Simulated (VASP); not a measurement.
# ZnSe: vacuum levels of a slab or layer

ZnSe, sheet, 4 atoms in the cell. R2SCAN; PAW potentials Se, Zn (PBE set).

Vacuum (Å): 15; k-point spacing in the plane (1/Å): 0.13; Dipole correction: yes; Starting cell: layer relaxed first with the same functional.

## Input

INCAR:
```
SYSTEM = ZnSe
PREC     = Accurate       ! precision mode
ENCUT    = 500            ! plane-wave cutoff, eV
EDIFF    = 1E-7           ! SCF threshold, eV
ISMEAR   = 0              ! smearing method
SIGMA    = 0.05           ! smearing width, eV
LREAL    = .FALSE.        ! projectors in reciprocal space
LASPH    = .TRUE.         ! aspherical terms in the spheres
ALGO     = Normal         ! electronic algorithm
NELM     = 120            ! most SCF steps
LWAVE    = .FALSE.        ! write WAVECAR
LCHARG   = .FALSE.        ! write CHGCAR
METAGGA  = R2SCAN         ! meta-GGA
LMIXTAU  = .TRUE.       
KPAR     = 4            
LVHAR    = .TRUE.       
LVACPOTAV= .TRUE.       
LDIPOL   = .TRUE.       
IDIPOL   = 3            
DIPOL    = 0.5 0.5 0.5  
AMIN     = 0.01          
```

KPOINTS:
```
Automatic mesh
0
Gamma
  12 12 1
  0 0 0
```

POSCAR:
```
ZnSe
1.0
    4.0685859656      0.0000000000      0.0000000000
    0.0000000000      4.0685859656      0.0000000000
    0.0000000000      0.0000000000     17.9412633847
Se Zn
2 2
Direct
    0.0000000000      0.0000000000      0.5819692382
    0.5000000000      0.5000000000      0.4180307618
    0.5000000000      0.0000000000      0.5000000000
    0.0000000000      0.5000000000      0.5000000000
```

Commands:
```
cat potpaw_PBE.64/Se/POTCAR potpaw_PBE.64/Zn/POTCAR > POTCAR
mpirun -np 4 vasp_std > vasp.out
```

## Result

- Ionisation potential, upper and lower face (eV): 6.31, 6.31
- Electron affinity, upper and lower face (eV): 3.66, 3.66
- Gap on the mesh (eV): 2.65

Ionisation potential: 6.31 eV on both faces.

Electron affinity: 3.66 eV on both faces.

Limits: Band edges are those on the mesh, and even and odd meshes hold different points.

VASP 6.6.1 took 572 s on 4 cores (Intel Xeon 6975P-C (Granite Rapids)), a shared host.
